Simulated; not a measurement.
Steps from a short run of molecular dynamics on a 2×2×2 supercell (16 atoms) of CdS (rocksalt), relaxed with r2SCAN; forces from PBEsol, 2×2×2 mesh, Fermi-Dirac smearing of 0.069 eV, a Langevin thermostat at fixed volume, set at 800 K. Computed, non-magnetic; the trajectory is short and the cell small, so nothing here is a converged average. The structure comes from a prototype and may be hypothetical.

Cell vectors in Å:
```
0.0000 5.4536 5.4536
5.4536 0.0000 5.4536
5.4536 5.4536 0.0000
```

**Question.** At 3 fs the positions in Å are
```
Cd   0.002   0.001  -0.007
S    2.712   2.730   2.736
Cd   2.717   2.722  -0.008
S    5.444   5.455   2.746
Cd   2.726  -0.009   2.728
S    5.465   2.705   5.458
Cd   5.475   2.735   2.725
S    8.181   5.461   5.466
Cd  -0.002   2.717   2.726
S    2.705   5.459   5.444
Cd   2.737   5.461   2.731
S    5.434   8.182   5.439
Cd   2.723   2.732   5.460
S    5.473   5.462   8.193
Cd   5.451   5.455   5.449
S    8.180   8.177   8.170
```
What are the forces, and how far does the free energy (smearing included) lie above that of step 0, with the atoms on their sites?

**Answer.** 0.4 meV an atom; forces in eV/Å:
```
Cd  -0.046  -0.024   0.018
S    0.053  -0.103   0.080
Cd   0.029   0.042   0.073
S    0.011  -0.115   0.040
Cd   0.044   0.077   0.014
S    0.051   0.066   0.033
Cd  -0.117  -0.040  -0.012
S    0.020  -0.004  -0.048
Cd   0.051   0.059  -0.008
S    0.061  -0.066   0.084
Cd  -0.037  -0.074  -0.029
S   -0.095   0.034   0.033
Cd   0.002  -0.021  -0.072
S   -0.068   0.055  -0.181
Cd   0.007  -0.015   0.065
S    0.035   0.131  -0.089
```

**Question.** At 9 fs the positions in Å are
```
Cd   0.008  -0.002  -0.020
S    2.686   2.742   2.753
Cd   2.699   2.715  -0.028
S    5.423   5.459   2.789
Cd   2.728  -0.024   2.736
S    5.488   2.672   5.452
Cd   5.518   2.746   2.722
S    8.178   5.483   5.485
Cd  -0.007   2.701   2.728
S    2.661   5.470   5.433
Cd   2.750   5.473   2.739
S    5.398   8.191   5.426
Cd   2.717   2.743   5.470
S    5.517   5.475   8.218
Cd   5.443   5.458   5.436
S    8.173   8.171   8.160
```
What are the forces, and how far does the free energy (smearing included) lie above that of step 0, with the atoms on their sites?

**Answer.** 3.7 meV an atom; forces in eV/Å:
```
Cd  -0.166  -0.058   0.059
S    0.107  -0.270   0.139
Cd   0.094   0.118   0.223
S    0.022  -0.222   0.040
Cd   0.097   0.221   0.025
S    0.052   0.184   0.081
Cd  -0.342  -0.099  -0.033
S    0.065  -0.006  -0.166
Cd   0.147   0.151  -0.038
S    0.212  -0.197   0.301
Cd  -0.078  -0.210  -0.087
S   -0.210   0.057   0.134
Cd   0.006  -0.052  -0.202
S   -0.210   0.075  -0.499
Cd   0.032  -0.025   0.216
S    0.171   0.335  -0.192
```

**Question.** At 15 fs the positions in Å are
```
Cd   0.014  -0.007  -0.024
S    2.655   2.744   2.759
Cd   2.689   2.707  -0.048
S    5.402   5.461   2.828
Cd   2.731  -0.037   2.745
S    5.512   2.660   5.432
Cd   5.559   2.753   2.719
S    8.162   5.506   5.487
Cd  -0.018   2.688   2.734
S    2.624   5.470   5.415
Cd   2.757   5.490   2.747
S    5.363   8.189   5.416
Cd   2.706   2.751   5.476
S    5.563   5.495   8.236
Cd   5.435   5.459   5.428
S    8.168   8.175   8.148
```
What are the forces, and how far does the free energy (smearing included) lie above that of step 0, with the atoms on their sites?

**Answer.** 9.3 meV an atom; forces in eV/Å:
```
Cd  -0.301  -0.054   0.078
S    0.115  -0.389   0.134
Cd   0.125   0.170   0.361
S    0.013  -0.292  -0.108
Cd   0.119   0.361   0.020
S   -0.030   0.261   0.150
Cd  -0.559  -0.122  -0.046
S    0.153   0.002  -0.219
Cd   0.250   0.215  -0.101
S    0.358  -0.297   0.515
Cd  -0.077  -0.352  -0.164
S   -0.256   0.078   0.240
Cd   0.034  -0.079  -0.333
S   -0.360   0.058  -0.663
Cd   0.058  -0.049   0.364
S    0.358   0.489  -0.229
```

**Question.** At 18 fs the positions in Å are
```
Cd   0.016  -0.010  -0.023
S    2.646   2.743   2.759
Cd   2.686   2.704  -0.055
S    5.387   5.459   2.850
Cd   2.730  -0.042   2.748
S    5.527   2.655   5.421
Cd   5.575   2.755   2.717
S    8.153   5.514   5.486
Cd  -0.023   2.683   2.736
S    2.604   5.471   5.406
Cd   2.757   5.497   2.751
S    5.347   8.181   5.408
Cd   2.700   2.757   5.480
S    5.582   5.508   8.242
Cd   5.431   5.462   5.425
S    8.168   8.177   8.141
```
What are the forces, and how far does the free energy (smearing included) lie above that of step 0, with the atoms on their sites?

**Answer.** 12.7 meV an atom; forces in eV/Å:
```
Cd  -0.381  -0.049   0.074
S    0.107  -0.428   0.143
Cd   0.133   0.195   0.412
S    0.035  -0.318  -0.216
Cd   0.127   0.418   0.024
S   -0.100   0.297   0.201
Cd  -0.644  -0.125  -0.045
S    0.218   0.006  -0.240
Cd   0.300   0.236  -0.138
S    0.422  -0.348   0.613
Cd  -0.078  -0.411  -0.204
S   -0.251   0.114   0.282
Cd   0.054  -0.098  -0.396
S   -0.435   0.035  -0.718
Cd   0.072  -0.076   0.451
S    0.421   0.552  -0.244
```

**Question.** At 27 fs the positions in Å are
```
Cd   0.025  -0.018  -0.014
S    2.639   2.737   2.759
Cd   2.686   2.692  -0.076
S    5.348   5.467   2.905
Cd   2.718  -0.042   2.749
S    5.585   2.646   5.422
Cd   5.604   2.762   2.702
S    8.142   5.539   5.466
Cd  -0.037   2.655   2.736
S    2.558   5.467   5.387
Cd   2.750   5.517   2.759
S    5.313   8.152   5.378
Cd   2.676   2.775   5.480
S    5.630   5.534   8.259
Cd   5.419   5.475   5.421
S    8.165   8.209   8.139
```
What are the forces, and how far does the free energy (smearing included) lie above that of step 0, with the atoms on their sites?

**Answer.** 23.8 meV an atom; forces in eV/Å:
```
Cd  -0.631  -0.013   0.030
S    0.171  -0.474   0.138
Cd   0.184   0.275   0.540
S    0.036  -0.446  -0.551
Cd   0.166   0.546   0.041
S   -0.379   0.398   0.284
Cd  -0.840  -0.149   0.022
S    0.358   0.045  -0.175
Cd   0.430   0.351  -0.253
S    0.631  -0.479   0.841
Cd  -0.033  -0.509  -0.338
S   -0.226   0.243   0.381
Cd   0.131  -0.172  -0.490
S   -0.627   0.002  -0.833
Cd   0.136  -0.202   0.722
S    0.495   0.585  -0.358
```

**Question.** At 42 fs the positions in Å are
```
Cd   0.021  -0.016   0.016
S    2.669   2.691   2.790
Cd   2.703   2.694  -0.102
S    5.290   5.482   2.923
Cd   2.684  -0.034   2.770
S    5.648   2.645   5.478
Cd   5.643   2.764   2.675
S    8.114   5.626   5.403
Cd  -0.066   2.607   2.721
S    2.528   5.476   5.403
Cd   2.712   5.538   2.763
S    5.268   8.120   5.308
Cd   2.624   2.808   5.469
S    5.678   5.582   8.227
Cd   5.405   5.477   5.411
S    8.184   8.301   8.145
```
What are the forces, and how far does the free energy (smearing included) lie above that of step 0, with the atoms on their sites?

**Answer.** 33.6 meV an atom; forces in eV/Å:
```
Cd  -0.764   0.031  -0.151
S    0.237  -0.244  -0.032
Cd   0.092   0.289   0.684
S   -0.068  -0.753  -0.805
Cd   0.227   0.770  -0.069
S   -0.558   0.477   0.240
Cd  -1.049  -0.153   0.145
S    0.504  -0.144   0.187
Cd   0.675   0.535  -0.422
S    0.719  -0.596   0.819
Cd   0.204  -0.583  -0.373
S   -0.097   0.525   0.520
Cd   0.235  -0.146  -0.507
S   -0.816   0.002  -0.691
Cd   0.155  -0.349   0.937
S    0.305   0.338  -0.481
```

The PBEsol dynamics run behind this (16 atoms in its input) took 2.1 min (wall time) on 4 threads of Arm Neoverse V1, with a peak memory of 1.3 GiB. The command was `dft run input.yaml --threads 4 --pin off --max-ram 3686MiB --backend cpu --events-out ev --progress --plain --runs-dir out`. The host was shared, and the program was a development build.
